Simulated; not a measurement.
## Calculated with an electronic-structure code: CrO$_{2}$, relaxation

Launch command:

```bash
dft run input.yaml --threads 2 --pin off --max-ram 4096MiB --backend cpu --events-out ev --progress --plain --runs-dir out
```

input.yaml:

```yaml
crystal:
  lattice:
    - [4.161354, 0.0, 0.0]
    - [0.0, 4.161354, 0.0]
    - [0.0, 0.0, 2.800674]
  atoms:
    - { symbol: Cr, position: [0.0, 0.0, 0.0], spin: 3.0 }
    - { symbol: Cr, position: [0.5, 0.5, 0.5], spin: 3.0 }
    - { symbol: O, position: [0.3053, 0.3053, 0.0] }
    - { symbol: O, position: [0.1947, 0.8053, 0.5] }
    - { symbol: O, position: [0.6947, 0.6947, 0.0] }
    - { symbol: O, position: [0.8053, 0.1947, 0.5] }
kpoints:
  mp_grid: { grid: [5, 5, 8], shift: [0, 0, 0] }
magnetization:
  spin_polarized: true
scf:
  occupations: { method: fermi_dirac }
  lower_state_search: "off"
hamiltonian:
  pseudopotentials: { kind: paw }
  xc: r2scan
basis:
  ecutwfc: 500
  fft_grid_basis: typed
relax:
  max_steps: 80
  f_tol: 0.03
output:
  forces: true
  stress: true
  eigenvalues: true
  bader: true
  populations: true
  elf: true
  write_potential: true
  volumetric_format: npy
  dos:
    e_range: [-12, 8]
    de: 0.05
    projected: { site_lists: { Cr: [Cr], O: [O] } }
  write_density: true
checkpoint:
  read: saved_state
```

Origin of the cell: a known structure type with other elements, at an estimated volume, so it need not be a known compound.

The smearing width isn't typed, so it takes its default of 0.1 eV.

The saved state is a converged single point of the same cell, with its larger moments on Cr1 up, Cr2 up.

Excerpt of the output:

```
Warning: output.stress: scf.convergence.dr2_threshold = 1e-7 eV (the SCF's general default) is looser than the 6e-10 eV advised for a printed stress (1e-10 eV for each atom of the cell: 6). W […]
Pseudopotentials: kind: paw
Pseudopotential: Cr, paw, valence charge 14, recommended cutoff 500 eV (meta_gga), Cr.paw
Pseudopotential: O, paw, valence charge 6, recommended cutoff 500 eV (meta_gga), O.paw
Functional definition: r2SCAN
  exchange = r2scan_x(k0 = k0, k1 = k1, a1 = a1)
  correlation = r2scan_c
Crystal: 6 atoms, lattice volume = 48.499 Å³
Basis set: ecut = 500 eV, 1219 PW (Γ), exchange–correlation on 128×128×96 points (64 copies of the dense FFT grid, shifted against one another)
Bands: 35, of which v1, the nominal top of the filled ones, is band 26 counted from 1 (25 counted from 0)
Symmetry: 16 space group operations
[… 11 lines left out …]
Starting moments: Σ|m| = 6 μB on 2 of 6 sites; this step starts from the density that it was given
Functional: x = r2scan, c = r2scan; τ floored in thin density (d = 2e-4 eV/Å³)
SCF iter   1: F=-9041.245673 eV  HF=-9041.017242 eV  Δρ=9.80e-3  dr2=3.12e-3  dr2_τ=1.29e-2  dr2_m=1.34e-2  M=4.000 μB ∫|m|=4.519 μB
SCF iter   2: F=-9041.253723 eV  HF=-9041.201763 eV  Δρ=7.10e-3  dr2=1.62e-3  dr2_τ=2.94e-3  dr2_m=7.00e-3  M=4.000 μB ∫|m|=4.514 μB  κ⁻¹=1.0e0(r=1)
SCF iter   3: F=-9041.255433 eV  HF=-9041.234194 eV  Δρ=3.25e-3  dr2=6.27e-5  dr2_τ=8.08e-4  dr2_m=3.36e-3  M=4.000 μB ∫|m|=4.512 μB  κ⁻¹=5.6e-2(r=2)
SCF iter   4: F=-9041.256567 eV  HF=-9041.256486 eV  Δρ=2.59e-4  dr2=1.63e-5  dr2_τ=3.11e-6  dr2_m=1.27e-5  M=4.000 μB ∫|m|=4.514 μB  κ⁻¹=2.6e-3(r=3)
SCF iter   5: F=-9041.256574 eV  HF=-9041.256560 eV  Δρ=1.52e-4  dr2=1.38e-5  dr2_τ=6.71e-7  dr2_m=8.02e-7  M=4.000 μB ∫|m|=4.515 μB  κ⁻¹=9.3e-5(r=4)
SCF iter   6: F=-9041.256576 eV  HF=-9041.256571 eV  Δρ=5.11e-5  dr2=1.54e-6  dr2_τ=1.11e-7  dr2_m=9.00e-8  M=4.000 μB ∫|m|=4.515 μB
SCF iter   7: F=-9041.256577 eV  HF=-9041.256574 eV  Δρ=3.44e-5  dr2=6.02e-7  dr2_τ=5.27e-8  dr2_m=4.37e-8  M=4.000 μB ∫|m|=4.516 μB  κ⁻¹=1.0e0(r=1)
SCF iter   8: F=-9041.256578 eV  HF=-9041.256576 eV  Δρ=1.78e-5  dr2=2.86e-7  dr2_τ=1.51e-8  dr2_m=9.78e-9  M=4.000 μB ∫|m|=4.516 μB  κ⁻¹=1.2e-1(r=2)
SCF iter   9: F=-9041.256578 eV  HF=-9041.256578 eV  Δρ=9.09e-6  dr2=1.10e-7  dr2_τ=2.16e-9  dr2_m=2.92e-9  M=4.000 μB ∫|m|=4.516 μB  κ⁻¹=2.6e-2(r=3)
SCF iter  10: F=-9041.256578 eV  HF=-9041.256578 eV  Δρ=7.28e-6  dr2=5.85e-8  dr2_τ=1.03e-9  dr2_m=5.22e-10  M=4.000 μB ∫|m|=4.517 μB
relax step   1: F+E_penalty+E_count = -9041.256578 eV  Δ(F+E_penalty+E_count) = +0.000e0 eV  max|allowed force component| = 6.259e-1 eV/Å  Δτ_max = 0.0000 Å  (10 SCF iters, accepted)
relax step   2: F+E_penalty+E_count = -9041.282983 eV  Δ(F+E_penalty+E_count) = -2.641e-2 eV  max|allowed force component| = 3.656e-1 eV/Å  Δτ_max = 0.0094 Å  (5 SCF iters, dr2 threshold 2.45e-5 eV, accepted)
relax step   3: F+E_penalty+E_count = -9041.296734 eV  Δ(F+E_penalty+E_count) = -1.375e-2 eV  max|allowed force component| = 4.510e-4 eV/Å  Δτ_max = 0.0133 Å  (6 SCF iters, dr2 threshold 8.36e-6 eV, accepted)
relax step   4: F+E_penalty+E_count = -9041.296735 eV  Δ(F+E_penalty+E_count) = -1.873e-7 eV  max|allowed force component| = 3.725e-4 eV/Å  Δτ_max = 0.0000 Å  (4 SCF iters, accepted)
SCF 5 converged in 2 iterations: F = -9041.296735 eV  dr2 = 4.46e-8
SCF converged after 2 iterations
Stability not checked: this state was not tested for a lower state beside it, because the mixer in use, unlike msr1, does not test its closes by its own steps (another_mixer; see scf.mixing.algorithm and scf.lower_state_search)
Magnetization: 4.0000 μB (28.0000 up, 24.0000 down)
Absolute magnetization: 4.5085 μB (∫|ρ↑−ρ↓|, with the PAW one-centre terms)
Spin contamination: 0.1048 ħ² per cell (⟨S²⟩ above its minimum at these occupations)
Per-site moments (μB) at R_I (Å): [(1.648594, 0.731770), (1.648594, 0.731770), (-0.045698, 0.731770), (-0.045698, 0.731770), (-0.045698, 0.731770), (-0.045698, 0.731770)]
Free energy (F): -9041.296735 eV
Harris-Foulkes:  -9041.296735 eV  (|F-HF|=1.30e-8)
Internal energy: -9041.260629 eV  (E = F + TS)
E sigma→0 (E₀):  -9041.278682 eV
Entropy (-TS):   -0.036106 eV (-6.018 meV/atom)
Fermi energy:    13.621395 eV
--- Per-component energies (eV) ---
  E_band       = -426.929649
  E_kinetic    = 1406.347828
  E_local      = -4047.414156  (includes V_loc(G=0)·N_el)
  E_nonlocal   = 348.847238
  E_hartree    = 1638.791886
  E_xc         = -572.688646
  E_vxc        = -827.113913  (∫ρ·V_xc dr)
  E_paw        = -3044.411582  (= ΣΔE_a)
  E_vpaw       = -636.650481  (= ΣTr[D̂ρ^β])
  E_aug_tail   = 0.004707  (compensation charges beyond the density's cutoff)
  E_vtau       = 51.460851  (kinetic-family band-sum trace: ∫τ·v_τ [+ j·A + Jᵃ·Aᵃ] dr)
  E_ewald      = -4770.065485
  E_core_change = -0.672418  (= ΣΔE_core)
  E_smearing   = -0.036106  (= −TS)
  Σ components = -9041.296735   (vs F -9041.296735, Δ=0.00e0)
--- Forces (eV/Å), atoms counted from 1 ---
  atom   1  Cr     0.000000    -0.000000     0.000000
  atom   2  Cr     0.000000     0.000000     0.000000
  atom   3  O     -0.000363    -0.000363     0.000000
  atom   4  O      0.000363    -0.000363     0.000000
  atom   5  O      0.000363     0.000363     0.000000
  atom   6  O     -0.000363     0.000363     0.000000
  max |Σ_I F_I| component: 0.00e0 eV/Å
--- Stress (GPa, compression-positive) ---
       55.202882       0.000000       0.000000
        0.000000      55.202882       0.000000
        0.000000       0.000000      55.095397
  P = ⅓ Tr σ = 55.1671 GPa (551.671 kbar)
--- Relaxed structure (4 steps of the walk, 4 accepted, 0 SCFs on fresh bases) ---
  F+E_penalty+E_count = -9041.296735 eV   max|allowed force component| = 3.725e-4 eV/Å
  atoms:
    - { symbol: Cr, position: [0.0, 0.0, 0.0] }
    - { symbol: Cr, position: [0.5, 0.5, 0.500000] }
    - { symbol: O, position: [0.301440, 0.301440, 0.0] }
    - { symbol: O, position: [0.198560, 0.801440, 0.500000] }
    - { symbol: O, position: [0.698560, 0.698560, 0.0] }
    - { symbol: O, position: [0.801440, 0.198560, 0.500000] }
--- Löwdin populations: 6 sites ---
  site symbol       q [e]    m [muB]
     0     Cr     12.6605     2.0697
     1     Cr     12.6605     2.0697
     2      O      6.6147    -0.0522
     3      O      6.6147    -0.0522
     4      O      6.6147    -0.0522
     5      O      6.6147    -0.0522
  spilling = 0.004233 (of n_electrons = 52.000000)
--- Bader charges: 6 sites ---
  site symbol  charge [e]  shift [e]    m [muB]
     0     Cr      2.0971     0.0087     1.9956
     1     Cr      2.0971     0.0087     1.9956
     2      O     -1.0486     0.0043     0.0022
     3      O     -1.0486     0.0043     0.0022
     4      O     -1.0486     0.0043     0.0022
     5      O     -1.0486     0.0043     0.0022
  estimated error of the sums over rays = 3.0e-4 e
```

Before:

Space group P4_2/mnm (No. 136); the run's cell has a = 4.161 Å, b = 4.161 Å, c = 2.801 Å, α = 90.00°, β = 90.00°, γ = 90.00°. Shortest distances: Cr–O 1.80 Å, O–O 2.29 Å, Cr–Cr 2.80 Å.

After:

Space group P4_2/mnm (No. 136); the run's cell has a = 4.161 Å, b = 4.161 Å, c = 2.801 Å, α = 90.00°, β = 90.00°, γ = 90.00°. Shortest distances: Cr–O 1.77 Å, O–O 2.34 Å, Cr–Cr 2.80 Å.

| Property | Result |
| --- | --- |
| Free energy lowered by | 6.7 meV/atom |
| Final pressure | 55.17 GPa |
| Relaxation steps listed | 4 |
| Gap on the mesh | none (metal) |
| Site moments at the end (small spheres, which read low) | Cr1 +1.6, Cr2 +1.6 μB |
| Total moment | 4.00 μB |

Caveats: the SCF threshold is looser than advised for a stress; the k mesh is coarse if the cell is a metal; the relaxation held the start's symmetry, so the end may be a saddle point.

The run took 63 s on 2 threads of Arm Neoverse V1, with other jobs on the host, peak memory 0.56 GiB, from a saved density.
